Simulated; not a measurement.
## Ba3Lu4O8: reading a single point

```xyz
15
Lattice="3.0120 5.2787 0.0094 -3.0127 5.2791 0.0293 -0.0270 -3.4886 8.2310" Properties=species:S:1:pos:R:3 pbc="T T T"
Lu    0.0733    3.4905    2.6399
Ba   -3.0285    1.8249    8.1425
Lu   -0.1159    7.1465    5.0654
Ba   -0.0680    0.0062    4.4091
Lu   -0.1064    6.9917    1.7122
Lu   -0.0811   -0.0055    7.8674
Ba   -0.1420    3.6681    6.1901
O     0.2338   -1.7420    6.2726
O     1.2837    1.3347    6.3250
O    -1.5722    0.7515    6.3212
O    -1.4523    2.2640    3.5458
O     1.8296    2.8873    3.3418
O    -0.3379    5.4518    3.6348
O    -1.2508    2.3979    0.7749
O     1.4959    2.9282    0.9510
```

Level: PBE, no spin polarisation; 420 eV; 4×4×3 (shifted by 0.5, 0.5, 0 steps) mesh; fermi-dirac occupations (width 0.1 eV); the program, fixed geometry.

Problem. Which atom feels the largest force, and which way?

Solution. The largest is on Lu6: 3.70 eV/Å, components (0.66, 1.64, -3.25). It makes 149° with the line to a nearest neighbour, O14 at 1.98 Å, pointing away from it.

Problem. What is the band gap?

Solution. The gap on the k mesh is 1.04 eV; the mesh may miss the band edges, so the true gap of this level can be smaller.

Problem. Which element gives electrons and which takes them?

Solution. Bader charges in e: Ba +1.30 to +1.46, Lu +1.48 to +2.06, O -1.44 to -1.37. In the mean Lu gives up most and O takes most.

Problem. Is it stable against the elements?

Solution. -2.80 eV an atom against the elements' usual phases (free molecules for gases, crystals otherwise, with no correction for O₂ or N₂), so it is bound against them; other compounds may still compete. Relaxing would lower it.

Origin: a cell with a point defect, so it need not be a known compound. Caveats: an odd or shifted mesh can miss the band edges, so this level's true gap may be smaller; atoms or cell far from equilibrium.

Timing: the run behind this (15 atoms in its input) took 2.5 min of wall time on 2 threads (processor not recorded). The program was a development build.
